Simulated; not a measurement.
## Relaxing TiCr2

These are results of DFT PBE, scalar-relativistic, plane waves, PAW, not measurements. Cutoff 420 eV, Γ-centred k mesh, Gaussian smearing, no spin polarisation in the final step.

TiCr2 was placed on the Cu2Sb structure type (P4/nmm, No. 129), with Ti in place of Sb, Cr in place of Cu, at a guessed volume.

```
CELL_PARAMETERS angstrom
3.68835 0.00000 0.00000
0.00000 3.68835 0.00000
0.00000 0.00000 5.62769
ATOMIC_POSITIONS crystal
Ti 0.00000 0.50000 0.70000
Ti 0.50000 0.00000 0.30000
Cr 0.00000 0.00000 0.00000
Cr 0.50000 0.50000 0.00000
Cr 0.00000 0.50000 0.27000
Cr 0.50000 0.00000 0.73000
```

Steps on the 6×6×4 mesh (6 atoms). 7 of 7 steps are shown, and the free energy counts from the last. Trial steps that were taken back and renewals of the plane-wave basis can be among the rows.

| step | ΔF (meV/atom) | V (Å³/atom) | P (GPa) | largest force component (eV/Å) |
| --- | --- | --- | --- | --- |
| 1 | 278.5 | 12.76 | 22.66 | 1.649 |
| 2 | 83.8 | 14.08 | 2.94 | 1.600 |
| 3 | 18.9 | 14.86 | -4.80 | 0.663 |
| 4 | 6.1 | 14.68 | -2.54 | 0.107 |
| 5 | 1.7 | 14.40 | 0.30 | 0.055 |
| 6 | 1.4 | 14.44 | -0.08 | 0.023 |
| 7 | 0.0 | 14.44 | 0.16 | 0.024 |

A final relaxation ran on a 10×10×6 mesh. The relaxed crystal, P4/nmm (No. 129):

```cif
data_structure
_symmetry_space_group_name_H-M 'P4/nmm:1'
_symmetry_Int_Tables_number 129
_cell_length_a 3.8484
_cell_length_b 3.8484
_cell_length_c 5.8549
_cell_angle_alpha 90.000
_cell_angle_beta 90.000
_cell_angle_gamma 90.000
_cell_volume 86.71
loop_
_atom_site_label
_atom_site_type_symbol
_atom_site_symmetry_multiplicity
_atom_site_Wyckoff_symbol
_atom_site_fract_x
_atom_site_fract_y
_atom_site_fract_z
_atom_site_occupancy
Ti1 Ti 2 c 0.00000 0.50000 0.65494 1
Cr1 Cr 2 a 0.00000 0.00000 0.00000 1
Cr2 Cr 2 c 0.00000 0.50000 0.21730 1
```

| Quantity | Value |
| --- | --- |
| Volume per atom | 14.45 Å³ |
| Density | 5.82 g/cm³ |
| Energy over the elements | 0.38 eV/atom |
| Gap on the 10×10×6 mesh | 0 eV (a metal) |

The zero of energy is the elements' standard structures at the same level; no fitted shifts are applied.

The final run used a 10×10×6 mesh on its 6-atom cell and 0.10 eV smearing. The k mesh leaves about 4 meV/atom of noise in metals.

A structure relaxed within its symmetry needn't be a true minimum.

Cost: 3 runs of about 2 core-minutes in all, on Intel Xeon 6975P-C (Granite Rapids) (shared hosts).